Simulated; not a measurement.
## Ba started on an In site in bixbyite In2O3, 80 atoms, charge 0

All numbers below come from an electronic-structure code, DFT, PBEsol, PAW, plane waves.

Input file:

```yaml
crystal:
  lattice:
    - [10.161438, 0.000000, 0.000000]
    - [0.000000, 10.161438, 0.000000]
    - [0.000000, 0.000000, 10.161438]
  atoms:
    - { symbol: In, position: [0.251831, 0.248180, 0.245874] }
    - { symbol: In, position: [0.465208, 0.998800, 0.250924] }
    - { symbol: In, position: [0.033271, 0.996591, 0.749359] }
    - { symbol: In, position: [0.251578, 0.463169, 0.998706] }
    - { symbol: In, position: [0.750550, 0.036971, 0.001637] }
    - { symbol: In, position: [0.998778, 0.246533, 0.466447] }
    - { symbol: In, position: [0.996442, 0.747004, 0.030863] }
    - { symbol: In, position: [0.033588, 0.501225, 0.252279] }
    - { symbol: In, position: [0.250233, 0.037545, 0.501274] }
    - { symbol: In, position: [0.500653, 0.252781, 0.032327] }
    - { symbol: In, position: [0.748463, 0.536572, 0.000958] }
    - { symbol: In, position: [0.247470, 0.968713, 0.000209] }
    - { symbol: In, position: [0.505492, 0.250648, 0.533436] }
    - { symbol: In, position: [0.538410, 0.999496, 0.750088] }
    - { symbol: In, position: [0.966013, 0.999724, 0.249424] }
    - { symbol: In, position: [0.745593, 0.250440, 0.249082] }
    - { symbol: In, position: [0.751196, 0.464884, 0.499576] }
    - { symbol: In, position: [0.248284, 0.534070, 0.501646] }
    - { symbol: In, position: [0.998176, 0.750670, 0.534103] }
    - { symbol: In, position: [0.000184, 0.252552, 0.962959] }
    - { symbol: In, position: [0.247875, 0.749826, 0.250954] }
    - { symbol: In, position: [0.502795, 0.749033, 0.466474] }
    - { symbol: In, position: [0.248467, 0.248788, 0.753041] }
    - { symbol: In, position: [0.462687, 0.503085, 0.748413] }
    - { symbol: In, position: [0.751025, 0.747946, 0.749193] }
    - { symbol: In, position: [0.249087, 0.752750, 0.750178] }
    - { symbol: In, position: [0.753285, 0.746931, 0.253113] }
    - { symbol: In, position: [0.745822, 0.250400, 0.752769] }
    - { symbol: In, position: [0.966717, 0.500966, 0.748302] }
    - { symbol: In, position: [0.746292, 0.969079, 0.499217] }
    - { symbol: In, position: [0.501480, 0.747754, 0.967511] }
    - { symbol: O, position: [0.388854, 0.156086, 0.383475] }
    - { symbol: O, position: [0.610447, 0.345103, 0.383193], spin: 0.143 }
    - { symbol: O, position: [0.110526, 0.156179, 0.619552] }
    - { symbol: O, position: [0.382680, 0.392664, 0.154802], spin: 0.143 }
    - { symbol: O, position: [0.384252, 0.613620, 0.343697], spin: 0.143 }
    - { symbol: O, position: [0.614065, 0.110510, 0.153954] }
    - { symbol: O, position: [0.151280, 0.384959, 0.394792] }
    - { symbol: O, position: [0.345540, 0.381792, 0.611742] }
    - { symbol: O, position: [0.152770, 0.616389, 0.108706] }
    - { symbol: O, position: [0.107940, 0.346930, 0.118742] }
    - { symbol: O, position: [0.119859, 0.109837, 0.349484] }
    - { symbol: O, position: [0.344247, 0.119149, 0.107340] }
    - { symbol: O, position: [0.613900, 0.655505, 0.120069], spin: 0.143 }
    - { symbol: O, position: [0.387925, 0.847134, 0.115074] }
    - { symbol: O, position: [0.845187, 0.882728, 0.111888] }
    - { symbol: O, position: [0.656229, 0.381591, 0.108352], spin: 0.143 }
    - { symbol: O, position: [0.888165, 0.110311, 0.843282] }
    - { symbol: O, position: [0.654106, 0.119948, 0.609711] }
    - { symbol: O, position: [0.844878, 0.117949, 0.388046] }
    - { symbol: O, position: [0.382894, 0.112819, 0.650989] }
    - { symbol: O, position: [0.890184, 0.346645, 0.616783] }
    - { symbol: O, position: [0.892816, 0.157294, 0.113368] }
    - { symbol: O, position: [0.881687, 0.391435, 0.345519] }
    - { symbol: O, position: [0.880984, 0.608737, 0.154155] }
    - { symbol: O, position: [0.110694, 0.843658, 0.880432] }
    - { symbol: O, position: [0.118607, 0.610315, 0.659126] }
    - { symbol: O, position: [0.117881, 0.388201, 0.845242] }
    - { symbol: O, position: [0.106988, 0.655244, 0.383589] }
    - { symbol: O, position: [0.617715, 0.890533, 0.346298] }
    - { symbol: O, position: [0.119281, 0.887940, 0.153315] }
    - { symbol: O, position: [0.344878, 0.886147, 0.391615] }
    - { symbol: O, position: [0.156555, 0.883402, 0.608333] }
    - { symbol: O, position: [0.345891, 0.617943, 0.886156] }
    - { symbol: O, position: [0.389909, 0.345675, 0.879335] }
    - { symbol: O, position: [0.607876, 0.150464, 0.881053] }
    - { symbol: O, position: [0.156486, 0.118089, 0.888823] }
    - { symbol: O, position: [0.890511, 0.656002, 0.883559] }
    - { symbol: O, position: [0.886284, 0.889754, 0.654364] }
    - { symbol: O, position: [0.653002, 0.883252, 0.890892] }
    - { symbol: O, position: [0.607478, 0.847759, 0.615018] }
    - { symbol: O, position: [0.389653, 0.651589, 0.621208] }
    - { symbol: O, position: [0.888885, 0.848653, 0.383704] }
    - { symbol: O, position: [0.615057, 0.607886, 0.846465] }
    - { symbol: O, position: [0.619590, 0.389155, 0.654478] }
    - { symbol: O, position: [0.382180, 0.888161, 0.847270] }
    - { symbol: O, position: [0.843622, 0.618857, 0.610316] }
    - { symbol: O, position: [0.655837, 0.618980, 0.384593], spin: 0.143 }
    - { symbol: O, position: [0.846742, 0.382479, 0.887054] }
    - { symbol: Ba, position: [0.534416, 0.500533, 0.251349], spin: 0.143 }
  symmetry: { detect: false }
kpoints:
  mp_grid: { grid: [1, 1, 1], shift: [0.25, 0.25, 0.25] }
hamiltonian:
  xc: pbesol
magnetization:
  spin_polarized: true
scf:
  occupations: { method: fermi_dirac, width: 0.01 }
relax:
  f_tol: 0.03
  max_steps: 80
  escape_saddle: false
  adjacent_minimum: "off"
output:
  forces: true
  eigenvalues: true
  populations: true
```

Command:

```sh
dft run in.yaml --threads 8 --pin off --max-ram 118750MiB --runs-dir r --events-out ev --progress --plain --backend cuda --devices 0, --max-vram 170GiB
```

The program printed, less machine lines and repeats, with […] for rows cut from tables:

```
Pseudopotentials: kind: paw
Functional definition: PBEsol
  exchange = pbesol_x
  correlation = pbesol_c
Crystal: 80 atoms, lattice volume = 1049.217 Å³
Basis set: ecut = 420 eV, 20377 PW (Γ), exchange–correlation on 144×144×144 points (8 copies of the dense FFT grid, shifted against one another)
Bands: 432, of which v1, the nominal top of the filled ones, is band 351 counted from 1 (350 counted from 0)
Symmetry: 1 space group operations
k-points: 1
Non-local potential: In, projectors of the file, l = 0: 2, l = 1: 2, l = 2: 2, l = 3: 2
Non-local potential: O, projectors of the file, l = 0: 2, l = 1: 2, l = 2: 1
[…]
Initial density: superposition of atomic densities (chi_scale 0.1, normalization cell, long waves kept (reshape's long-wave potential 0.17 eV rms))
Starting moments: Σ|m| = 1.001 μB on 7 of 80 sites
Initial wavefunctions: pseudopotential atomic-orbital guess
Functional: x = pbesol(κ = 0.804, μ = 0.12345679012345678), c = pbesol(β = 0.046)
SCF iter   1: F=—  HF=-204091.266865 eV  |F-HF|=—  |Δ(HF+E_count)|=         —  Δρ=3.56e-2 (↑3.40e-2 ↓3.56e-2)  dr2=5.91e1  dr2_m=8.35e-2  M=0.020 μB ∫|m|=0.210 μB  β_m=0.30  ethr=3.10e-3  ⟨swp⟩=6.0  Hψ=3698  notcnv=0  defer=107
[…]
spin=Collinear: Resta preconditioning applied to the charge; magnetization (m = ρ↑ − ρ↓) channel mixes plain (no charge-response kernel on spin).
SCF iter   2: F=—  HF=-204082.214522 eV  |F-HF|=—  |Δ(HF+E_count)|=    9.05e0  Δρ=2.36e-2 (↑2.36e-2 ↓2.35e-2)  dr2=2.42e1  dr2_m=4.24e-2  M=0.868 μB ∫|m|=0.928 μB  β_m=0.30  ethr=3.10e-3  ⟨swp⟩=2.0  Hψ=1003  notcnv=0  defer=154
[…]
Mixer restart at iter 8: flushing history
spin-set hold released at iteration 8 (site moments contracting): the magnetisation degrees of freedom join the quasi-Newton model from the next iteration; the mixer history was flushed
[…]
SCF 1 converged in 14 iterations: F = -204075.388907 eV  dr2 = 2.39e-6
[…]
relax step   1: F+E_penalty+E_count = -204075.38890725 eV  Δ(F+E_penalty+E_count) = +0.000e0 eV  max|allowed force component| = 3.203e0 eV/Å  Δτ_max = 0.0000 Å  (14 SCF iters, dr2 threshold 2.25e-5 eV, accepted)
Initial density: handed on by an earlier stage of this run
Starting moments: Σ|m| = 1.001 μB on 7 of 80 sites; this step starts from the density that it was given
Initial wavefunctions: those handed on with the density
[…]
spin=Collinear: Resta preconditioning applied to the charge; magnetization (m = ρ↑ − ρ↓) channel mixes plain (no charge-response kernel on spin).
[…]
relax step   2: F+E_penalty+E_count = -204078.43706651 eV  Δ(F+E_penalty+E_count) = -3.048e0 eV  max|allowed force component| = 9.367e-1 eV/Å  Δτ_max = 0.1981 Å  (9 SCF iters, dr2 threshold 1.00e-4 eV, accepted)
[…]
spin=Collinear: Resta preconditioning applied to the charge; magnetization (m = ρ↑ − ρ↓) channel mixes plain (no charge-response kernel on spin).
relax step   3: F+E_penalty+E_count = -204078.79041764 eV  Δ(F+E_penalty+E_count) = -3.534e-1 eV  max|allowed force component| = 2.448e-1 eV/Å  Δτ_max = 0.1615 Å  (10 SCF iters, dr2 threshold 5.48e-5 eV, accepted)
[…]
spin=Collinear: Resta preconditioning applied to the charge; magnetization (m = ρ↑ − ρ↓) channel mixes plain (no charge-response kernel on spin).
relax step   4: F+E_penalty+E_count = -204078.84008761 eV  Δ(F+E_penalty+E_count) = -4.967e-2 eV  max|allowed force component| = 2.004e-1 eV/Å  Δτ_max = 0.0641 Å  (13 SCF iters, dr2 threshold 4.10e-6 eV, accepted)
[…]
spin=Collinear: Resta preconditioning applied to the charge; magnetization (m = ρ↑ − ρ↓) channel mixes plain (no charge-response kernel on spin).
[…]
SCF 5 converged in 10 iterations: F = -204078.856076 eV  dr2 = 1.03e-7
  greatest PAW one-centre occupation: 0.991 electrons in one spin orbital (limit 2), on the In atom at site 0 (counted from 0), in its partial waves of l = 2
relax step   5: F+E_penalty+E_count = -204078.85607555 eV  Δ(F+E_penalty+E_count) = -1.599e-2 eV  max|allowed force component| = 2.237e-2 eV/Å  Δτ_max = 0.0123 Å  (10 SCF iters, dr2 threshold 2.74e-6 eV, accepted)
[…]
preconditioner: auto → Resta (q_TF=auto, 2.551 Å⁻¹)  ε∞=4.6  [insulator: Δε(μ)=0.111 eV  Ē_g=15.968 eV  σ=0.010 eV  W_gap=0.99  n_scr=304 (ndim 8)  ℏωp=30.4 eV  f_vac=0.045  D(μ)=0.77/eV (n_scr^D=0)  ε∞_Penn≈4.6]
spin=Collinear: Resta preconditioning applied to the charge; magnetization (m = ρ↑ − ρ↓) channel mixes plain (no charge-response kernel on spin).
[…]
SCF iter   3: F=—  HF=-204078.856076 eV  |F-HF|=—  |Δ(HF+E_count)|=   6.64e-9  Δρ=3.40e-6 (↑6.91e-7 ↓3.40e-6)  dr2=1.77e-7  dr2_m=2.57e-8  M=1.000 μB ∫|m|=1.128 μB  β_m=0.25  ethr=1.48e-11  ⟨swp⟩=2.0  Hψ=871  notcnv=0
SCF iter   4: F=-204078.856076 eV  HF=-204078.856076 eV  |F-HF|=1.02e-8  |Δ(HF+E_count)|=   6.93e-9  Δρ=4.82e-7 (↑4.57e-7 ↓4.82e-7)  dr2=1.20e-8  dr2_m=1.86e-10  M=1.000 μB ∫|m|=1.128 μB  ethr=1.43e-11  ⟨swp⟩=1.0  Hψ=1582  notcnv=0
SCF 6 converged in 4 iterations: F = -204078.856076 eV  dr2 = 1.20e-8
relax step   6: F+E_penalty+E_count = -204078.85607561 eV  Δ(F+E_penalty+E_count) = -5.082e-8 eV  max|allowed force component| = 2.249e-2 eV/Å  Δτ_max = 0.0000 Å  (4 SCF iters, accepted)
SCF converged after 4 iterations
Magnetization: 1.0000 μB (351.0000 up, 350.0000 down)
Absolute magnetization: 1.1282 μB (∫|ρ↑−ρ↓|, with the PAW one-centre terms)
Spin contamination: 0.0019 ħ² per cell (⟨S²⟩ above its minimum at these occupations)
Per-site moments (μB) at R_I (Å): [(0.0006799534393120148, 0.8736133102016662), (9.804395711446851e-5, 0.8795527383952586), (-3.756801742304502e-6, 0.8813507823934258), (0.0005571856471585754, 0.8794476769611413), (3.861928064904152e-5, 0.8758836779423506), (7.931823910079854e-5, 0.8797276321139271), (0.00013222861562621084, 0.8797239865303151), (0.00020732411006163854, 0.8757598787973622), (0.000
Free energy (F): -204078.856076 eV
Harris-Foulkes:  -204078.856076 eV  (|F-HF|=1.02e-8)
Internal energy: -204078.855570 eV  (E = F + TS)
E sigma→0 (E₀):  -204078.855823 eV
Entropy (-TS):   -0.000505 eV (-0.006 meV/atom)
Fermi energy:    8.792120 eV
--- Per-component energies (eV) ---
  E_band       = -25.133793
  E_kinetic    = 16184.676440
  E_local      = -48682.898530  (includes V_loc(G=0)·N_el)
  E_nonlocal   = 13932.257558
  E_hartree    = 18814.495970
  E_xc         = -10238.056083
  E_vxc        = -7675.784752  (∫ρ·V_xc dr)
  E_paw        = -139242.014034  (= ΣΔE_a)
  E_vpaw       = -11412.493879  (= ΣTr[D̂ρ^β])
  E_aug_tail   = 0.115964  (compensation charges beyond the density's cutoff)
  E_ewald      = -54856.591085
  E_core_change = 9.158230  (= ΣΔE_core)
  E_smearing   = -0.000505  (= −TS)
  E_closure    = -0.000000  (closes the sum)
  Σ components = -204078.856076   (vs F -204078.856076, Δ=0.00e0)
--- Forces (eV/Å), atoms counted from 1 ---
  atom   1  In    -0.00578630     0.00663574    -0.00995428
  atom   2  In    -0.00116143     0.00668654    -0.00679694
  atom   3  In    -0.00466430     0.00367135     0.00341578
  atom   4  In     0.00623511     0.00014547     0.00655574
  atom   5  In     0.00001900    -0.00200870     0.00938323
  atom   6  In    -0.00503181     0.00800804    -0.00740098
  atom   7  In    -0.00160137    -0.00716712     0.00550970
  atom   8  In    -0.00461762    -0.01067044    -0.00340616
[…]
  atom  74  O      0.00118307     0.00240292    -0.00094636
  atom  75  O      0.00002407     0.00249366     0.00290599
  atom  76  O      0.00580900     0.00088894    -0.00214633
  atom  77  O     -0.00513840     0.00740981    -0.00113648
  atom  78  O      0.00034676     0.01460501    -0.00434304
  atom  79  O     -0.00892953    -0.00449558     0.00441781
  atom  80  Ba     0.01208860     0.01505518     0.00013870
  max |Σ_I F_I| component: 2.14e-5 eV/Å
--- Band table (eV) ---
  k-point 0 ↑: bands = ["-15.3680", "-9.0643", "-8.8763", "-8.8371", "-8.7826", "-8.7211", "-8.6784", "-8.6471", "-8.5793", "-8.5056", "-8.4927", "-8.4667", "-8.4461", "-8.4364", "-8.4152", "-8.4082", "-8.3788", "-8.3599", "-8.3347", "-8.3283", "-8.2968", "-8.2830", "-8.2535", "-8.2221", "-8.2134", "-8.1906", "-8.1807", "-8.1491", "-8.1344", "-8.1277", "-8.1211", "-8.1051", "-8.0884", "-8.0812", " …
  k-point 0 ↓: bands = ["-15.3029", "-9.0434", "-8.8385", "-8.8206", "-8.7587", "-8.6736", "-8.6423", "-8.6353", "-8.5491", "-8.4880", "-8.4724", "-8.4476", "-8.4318", "-8.4221", "-8.3978", "-8.3761", "-8.3638", "-8.3408", "-8.3149", "-8.3067", "-8.2838", "-8.2652", "-8.2185", "-8.2039", "-8.1901", "-8.1723", "-8.1542", "-8.1274", "-8.1142", "-8.1085", "-8.0949", "-8.0902", "-8.0744", "-8.0621", " …
--- Relaxed structure (6 steps of the walk, 6 accepted, 0 SCFs on fresh bases) ---
  F+E_penalty+E_count = -204078.85607561 eV   max|allowed force component| = 2.249e-2 eV/Å
  atoms:
    - { symbol: In, position: [0.24313032344078783, 0.24489575532950986, 0.24607494879059819] }
    - { symbol: In, position: [0.4656440824825208, 1.0005217873242729, 0.2499359173811233] }
    - { symbol: In, position: [0.03440042424646181, 1.0003355490983106, 0.7498842441456413] }
    - { symbol: In, position: [0.2439607239448806, 0.4660661440326451, 0.9950878965040786] }
    - { symbol: In, position: [0.7504099459351006, 0.032918105616241665, -0.0006570884869397575] }
    - { symbol: In, position: [0.9997195492395132, 0.2510734764498739, 0.46510654669300905] }
    - { symbol: In, position: [0.9998694165166401, 0.7495918063451648, 0.03484646367769208] }
    - { symbol: In, position: [0.03331697308554364, 0.500355147505419, 0.24991234689677524] }
    - { symbol: In, position: [0.24949728700525242, 0.03702072721580211, 0.5005081468801008] }
    - { symbol: In, position: [0.4967889299516419, 0.2434934056730963, 0.027267984059705878] }
    - { symbol: In, position: [0.7525963274586733, 0.537353795623405, -0.003162888739061563] }
    - { symbol: In, position: [0.24961270974863572, 0.9635967938798217, -0.0007395809917243087] }
    - { symbol: In, position: [0.5015858813594514, 0.24737171702388594, 0.5353683493411753] }
    - { symbol: In, position: [0.5346954526005114, 1.0003523377759815, 0.7498689296861787] }
    - { symbol: In, position: [0.9655649229400985, 1.0004108897328912, 0.24985895231309144] }
    - { symbol: In, position: [0.7525839811482358, 0.2468403007650137, 0.2476316236541304] }
    - { symbol: In, position: [0.7526577586315599, 0.4633402429816938, 0.5030206124914983] }
    - { symbol: In, position: [0.2440174187304974, 0.5345347372876558, 0.5047771943267967] }
    - { symbol: In, position: [0.9987269865340226, 0.7520707048006098, 0.5357259072316546] }
    - { symbol: In, position: [-0.0012068031743328342, 0.24869913452577214, 0.9641628238747251] }
    - { symbol: In, position: [0.24313551559789282, 0.7559609045937378, 0.25369507041409917] }
    - { symbol: In, position: [0.4964288908080901, 0.7572435611873479, 0.4722249945702904] }
    - { symbol: In, position: [0.2503064518727469, 0.24971702047279504, 0.7478176460429447] }
    - { symbol: In, position: [0.4662483265569957, 0.5002945298676347, 0.7499177008110577] }
    - { symbol: In, position: [0.7499890008736447, 0.7503899492788476, 0.7493305918303251] }
    - { symbol: In, position: [0.2503018331325531, 0.7509039117308746, 0.7520819006200758] }
    - { symbol: In, position: [0.7526316811198882, 0.754165493170516, 0.2518665648566148] }
    - { symbol: In, position: [0.7500909681600041, 0.25031542720334565, 0.750402710952721] }
    - { symbol: In, position: [0.9663844223529048, 0.5003834277576616, 0.749976155708111] }
    - { symbol: In, position: [0.7503188577017789, 0.9678758470078387, 0.50025422376666] }
    - { symbol: In, position: [0.5016034877639999, 0.753283720133502, 0.9643022187236331] }
    - { symbol: O, position: [0.388922877789588, 0.1589361726124038, 0.3799329031214438] }
    - { symbol: O, position: [0.6282716057565698, 0.3275474913365837, 0.3941971751509876] }
    - { symbol: O, position: [0.1096471223202782, 0.155402910947437, 0.6170345862983477] }
    - { symbol: O, position: [0.36687445563303467, 0.37402620276363935, 0.13906205726737264] }
    - { symbol: O, position: [0.36627573678679143, 0.6264273753396221, 0.36064416844944075] }
    - { symbol: O, position: [0.6170149912025805, 0.10835246536829002, 0.1525136420007486] }
    - { symbol: O, position: [0.15490323383667728, 0.3824583654736501, 0.38859545400036705] }
    - { symbol: O, position: [0.3459532972658889, 0.38271557455614647, 0.6073779855655291] }
    - { symbol: O, position: [0.15496616225264698, 0.6182317634544168, 0.11130619845566038] }
    - { symbol: O, position: [0.102436204213963, 0.34560843246984685, 0.11636974642567674] }
    - { symbol: O, position: [0.11693932267992806, 0.10928208213762869, 0.34538043117734796] }
    - { symbol: O, position: [0.34426313956350457, 0.11213099261784462, 0.10871992799432165] }
    - { symbol: O, position: [0.6282317493798072, 0.6731504654470367, 0.10533091270178713] }
    - { symbol: O, position: [0.3889480899029282, 0.8420192097624092, 0.11975453337425514] }
    - { symbol: O, position: [0.8485596716019115, 0.8838444926538332, 0.10973701237412953] }
    - { symbol: O, position: [0.6625208633170526, 0.3692876415268429, 0.08967211947525312] }
    - { symbol: O, position: [0.8822083581178461, 0.1101113707710761, 0.8447460401201725] }
    - { symbol: O, position: [0.6561585279321572, 0.11687125873389244, 0.6123330910362211] }
    - { symbol: O, position: [0.8484840249518271, 0.11700196589562743, 0.38983874946108926] }
    - { symbol: O, position: [0.3826507514284384, 0.10970728251000343, 0.6538122307013412] }
    - { symbol: O, position: [0.8921989637575723, 0.3451070331343733, 0.6188798649414581] }
    - { symbol: O, position: [0.8906300429622134, 0.1528046778422525, 0.11663061131554527] }
    - { symbol: O, position: [0.882607867679785, 0.39066296527093264, 0.3442901201643647] }
    - { symbol: O, position: [0.8826002058295387, 0.6102618199905623, 0.15576470449867524] }
    - { symbol: O, position: [0.10961457169143643, 0.8452165503136935, 0.8827953381325142] }
    - { symbol: O, position: [0.11745494453691672, 0.6116268367573154, 0.657143444420548] }
    - { symbol: O, position: [0.11729074097268798, 0.3888332008642395, 0.8426057055934909] }
    - { symbol: O, position: [0.10239641438144592, 0.6551395800259124, 0.3835194862676693] }
    - { symbol: O, position: [0.6169739688966689, 0.8922458101215165, 0.3470919762902117] }
    - { symbol: O, position: [0.1169280553107712, 0.8915277026004771, 0.15439604168147716] }
    - { symbol: O, position: [0.34431624547998446, 0.8888525848417775, 0.3907945415495631] }
    - { symbol: O, position: [0.15499583120795407, 0.8830059571710799, 0.6109776690743637] }
    - { symbol: O, position: [0.3460166576781016, 0.6178892493471622, 0.8923478384711158] }
    - { symbol: O, position: [0.3896838553624906, 0.34466949801020497, 0.8767384390561689] }
    - { symbol: O, position: [0.6103851570647287, 0.15237005324358424, 0.8799784959694548] }
    - { symbol: O, position: [0.1550962028940291, 0.11762285991106987, 0.8890365858628342] }
    - { symbol: O, position: [0.8922545402376533, 0.6556652668042378, 0.881074886378192] }
    - { symbol: O, position: [0.8820153309748608, 0.8906844086676029, 0.6549950079654395] }
    - { symbol: O, position: [0.6562589076758174, 0.8837464423620672, 0.8873227668250172] }
    - { symbol: O, position: [0.6101273280597, 0.8481710382087568, 0.619619763951983] }
    - { symbol: O, position: [0.3897560833269476, 0.6560820219306718, 0.6231139085216594] }
    - { symbol: O, position: [0.8905921961793634, 0.8480133264422656, 0.38310042209057243] }
    - { symbol: O, position: [0.6180333358347392, 0.6108534476273147, 0.8427101997470048] }
    - { symbol: O, position: [0.6179613508590001, 0.3897436258594207, 0.6570090195841812] }
    - { symbol: O, position: [0.3826444695167203, 0.8911856682742998, 0.8459100517970798] }
    - { symbol: O, position: [0.8472728146264444, 0.6174900671258362, 0.6118440668655637] }
    - { symbol: O, position: [0.6625708512230968, 0.6313630357691432, 0.410130803678967] }
    - { symbol: O, position: [0.8473050207500196, 0.38327022472109473, 0.8881747954228012] }
    - { symbol: Ba, position: [0.5291541313297002, 0.5005161789917412, 0.24993337070381189] }
--- Löwdin populations: 80 sites ---
  site symbol       q [e]    m [muB]
     0     In     11.8745    -0.0031
     1     In     11.8663    -0.0008
[…]
    78      O      6.7033     0.0387
    79     Ba      7.9416     0.0703
  spilling = 0.003327 (of n_electrons = 701.000000)
```

Total energies depend on the potentials used, so only differences within one code and one set of settings carry meaning.

One k point and one spin start were run, so the state needn't be the lowest, and an added charge can sit in a band of the host.

Time: 7 s of wall time on one NVIDIA GB200 with 8 processor threads, on a host shared with other runs; peak host memory 2 GiB.
